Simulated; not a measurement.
Level of theory: DFT PBE, scalar-relativistic, plane waves, PAW. All cells share a 420 eV cutoff and Γ-centred k meshes spaced at most about 0.3 Å⁻¹ (about 0.25 or finer for metals, 2π included). No spin polarisation.

Each guess is relaxed in cell and atoms at zero pressure, on a coarse mesh first where it starts far from rest and then on a converged one. The steps can't lower the symmetry of the start, but it can rise. Energies are static (0 K, no zero-point motion).

Two unrelaxed guesses for Hf₅F:

Guess 1.

Space group P-6m2 (No. 187). a = 2.901 Å, b = 2.901 Å, c = 14.102 Å, α = 90.00°, β = 90.00°, γ = 120.00°
```tsv
atom	site	symmetry	x	y	z
Hf	2i	3m.	0.6667	0.3333	0.8353
Hf	2g	3m.	0.0000	0.0000	0.6676
Hf	1f	-6m2	0.6667	0.3333	0.5000
F	1a	-6m2	0.0000	0.0000	0.0000
```

Guess 2.

Space group P6/mmm (No. 191). a = 5.602 Å, b = 5.602 Å, c = 4.353 Å, α = 90.00°, β = 90.00°, γ = 120.00°
```
atom  site  symmetry       x       y       z
  Hf    2c      -6m2  0.3333  0.6667  0.0000
  Hf    3g       mmm  0.5000  0.0000  0.5000
   F    1a     6/mmm  0.0000  0.0000  0.0000
```

Problem. Which guess leads to the lower structure, and by how much?

Solution. Guess 1 ends lower, by 1.18 eV/atom. Guess 1: P-6m2 at 17.1 Å³/atom → P-6m2 at 20.1 Å³/atom; Guess 2: P6/mmm at 19.7 Å³/atom → P6/mmm at 24.9 Å³/atom. Counting Hf atoms around F (those within 1.25 times the shortest such distance or 1.15 times the sum of covalent radii, 1.27 where that leaves under three; a plus sign parts nearer from farther groups; the shortest distance is added where it exceeds 1.18 times the sum of covalent radii), the end of guess 1 has F 6 and the end of guess 2 has F 6+12 from 3.3 Å. End of guess 1. Conventional cell: a = 3.180 Å, c = 13.759 Å. Around Hf on a site of symmetry 3m lie 3 F at 2.61 Å, 9 Hf at 3.04–3.18 Å and 1 Hf at 3.72 Å; Hf on a second site of symmetry 3m is surrounded by 12 Hf at 3.04–3.18 Å; F is surrounded by 6 Hf at 2.61 Å and 6 F at 3.18 Å; 1 more site not described. End of guess 2. Conventional cell: a = 5.780 Å, c = 5.159 Å. Around Hf on a site of symmetry -6m2 lie 6 Hf at 3.07 Å, 3 Hf at 3.34 Å and 3 F at 3.34 Å; Hf on a site of symmetry mmm is surrounded by 4 Hf at 2.89 Å and 4 Hf at 3.07 Å; around F lie 6 Hf at 3.34 Å (long against the sum of covalent radii).

Ends held by symmetry can be saddle points. Spin–orbit coupling, which can matter for Hf, is left out. A magnetic state wasn't ruled out in cells without spin, among them P-6m2, P6/mmm.
